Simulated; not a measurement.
**PrMg2 and its competing phases**

These are results of DFT PBE, scalar-relativistic, plane waves, PAW, and for the lanthanide a 4f-in-core norm-conserving potential, not measurements. All cells share a 660 eV cutoff and Γ-centred k meshes spaced about 0.3 Å⁻¹ or finer (0.25 for metals, 2π included). No spin polarisation.

Formation energies are uncorrected and refer to the elements' standard structures at the same level.

All energies are static (0 K, no zero-point motion). For metals, differences of a few meV/atom aren't resolved.

The competitors are the elements and 4 reference phases of this chemical system (from databases or known types: PrMg, PrMg12, PrMg2, PrMg3), relaxed at the same level; other known phases may be missing.

The candidate was reached from: DyMg2 type (Fd-3m).

```xyz
6
Lattice="0.0000 4.3540 4.3540 4.3540 0.0000 4.3540 4.3540 4.3540 0.0000" Properties=species:S:1:pos:R:3 pbc="T T T"
Pr    6.5310    6.5310    6.5310
Pr    4.3540    4.3540    4.3540
Mg    3.2655    1.0885    3.2655
Mg    1.0885    1.0885    1.0885
Mg    1.0885    3.2655    3.2655
Mg    3.2655    3.2655    1.0885
```

The lowest competing mixture at this composition:

| phase | space group | source | share of atoms | ΔE_f (eV/atom) |
| --- | --- | --- | --- | --- |
| PrMg3 | Fm-3m (No. 225) | Materials Project | 0.6667 | -0.133 |
| PrMg | Pm-3m (No. 221) | Materials Project | 0.3333 | -0.121 |

Question: What are the hull's energy here, the candidate's formation energy and its margin?

Answer: The hull lies at -0.129 eV/atom, the weighted sum of the last column. The candidate has -0.112 eV/atom, which is 17 meV/atom above it. The same end was reached from a cell as deposited in COD. That margin is within the range where metastable phases are often made. Phonons aren't part of this comparison. It has the cubic Laves (C15) type.

The lanthanide is trivalent by construction, without f bands, f moments or other valences. The reference runs of the other elements, and any phases without the lanthanide, used 420 eV, which shifts energies against them by under 10 meV/atom. The lanthanide's reference is the lowest of its hcp, dhcp and fcc cells.
